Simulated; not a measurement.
**Is this CdIn2O4 structure a true minimum?**

The cell was reached from a generator's guess, though it ends in a space group that the part of the Crystallography Open Database at hand lists for this formula.

Level of theory: DFT PBE, scalar-relativistic, plane waves, PAW. Settings: cutoff 420 eV, Γ-centred mesh 6×6×6 on the computed 14-atom cell, Gaussian smearing of 0.02 eV; no spin polarisation.

The cell below (14 atoms, space group Fd-3m (No. 227)) is relaxed within its symmetry.

```cif
data_structure
_symmetry_space_group_name_H-M 'P 1'
_symmetry_Int_Tables_number 1
_cell_length_a 6.5875
_cell_length_b 6.5875
_cell_length_c 6.5875
_cell_angle_alpha 60.000
_cell_angle_beta 60.000
_cell_angle_gamma 60.000
_cell_volume 202.14
loop_
_atom_site_label
_atom_site_type_symbol
_atom_site_fract_x
_atom_site_fract_y
_atom_site_fract_z
_atom_site_occupancy
Cd1 Cd 0.00000 0.00000 0.00000 1
Cd2 Cd 0.25000 0.25000 0.25000 1
In1 In 0.62500 0.62500 0.12500 1
In2 In 0.62500 0.12500 0.62500 1
In3 In 0.12500 0.62500 0.62500 1
In4 In 0.62500 0.62500 0.62500 1
O1 O 0.41407 0.86198 0.86198 1
O2 O 0.86198 0.86198 0.41407 1
O3 O 0.86198 0.41407 0.86198 1
O4 O 0.86198 0.86198 0.86198 1
O5 O 0.83593 0.38802 0.38802 1
O6 O 0.38802 0.83593 0.38802 1
O7 O 0.38802 0.38802 0.83593 1
O8 O 0.38802 0.38802 0.38802 1
```

For the test it was strained at random (σ = 1.5 % a component), the atoms were moved at random (σ = 0.15 Å), and all was relaxed again on a coarse 4×4×4 mesh (in the run’s order of axes) with 0.10 eV smearing, with no symmetry imposed.

**Question.** Does it come back?

**Answer.** It returns, within 1 meV/atom of the unmoved cell on that mesh and with the same symmetry when read at 0.1 Å (Cc at 0.01 Å, so small strains and shifts remain). No instability shows in this cell; modes of other wave vectors, which need another repeat, aren't tested.

Wall time of the runs with 14 atoms in the input, where recorded: PBE single point, 4.5 s; PBE cell relaxation (2 runs), 27 s to 3.1 min each. They ran on one thread of Intel Xeon 6975P-C (Granite Rapids). Launch command: `dft run input.yaml --threads 1 --pin off --max-ram 2560MiB --backend cpu --events-out ev --progress --plain --runs-dir out`. Each time covers all that its run computed. The hosts were shared, so the times are rough. The program was a development build.
